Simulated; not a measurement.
Level of theory: DFT, PBEsol, scalar-relativistic, no spin polarisation; plane waves to 420 eV with PAW datasets, 10×10×10 k-mesh, Gaussian smearing of 0.05 eV; PAW files: the program's generated set soft_2.

A compound ScX has these computed properties.

| Property | Result |
| --- | --- |
| Space group | Pm-3m (No. 221) |
| Conventional cell | a = 3.572 Å, b = 3.572 Å, c = 3.572 Å, α = 90.00°, β = 90.00°, γ = 90.00° |
| Volume | 22.79 Å³/atom |
| Band gap | zero (metallic) |
| Density of states at the Fermi level | 1.7 states/(eV·atom) |
| Formation energy from the elements (0 K, uncorrected) | -0.99 eV/atom |
| Bulk modulus (Birch–Murnaghan) | 74 GPa |

Sites: Sc on 1a, X on 1b.

**Question.** Which element is X?
A. Sn
B. I
C. Sb
D. Te

**Answer.** D. X is Te, so the compound is ScTe.

The start was a prototype's sites filled with these elements. The Crystallography Open Database lists the compound in space group P63/mmc, so this is a trial structure.

No spin–orbit coupling, a notable omission for heavy elements. The cell is a metal with an odd number of electrons, and spin polarisation wasn't tried.

Timing: 5 of the runs behind this (PBEsol single point; inputs of 2 atoms) took 1.3 to 4.4 s of wall time each (median 1.6 s), on 4 threads (processor not recorded). The program was a development build.
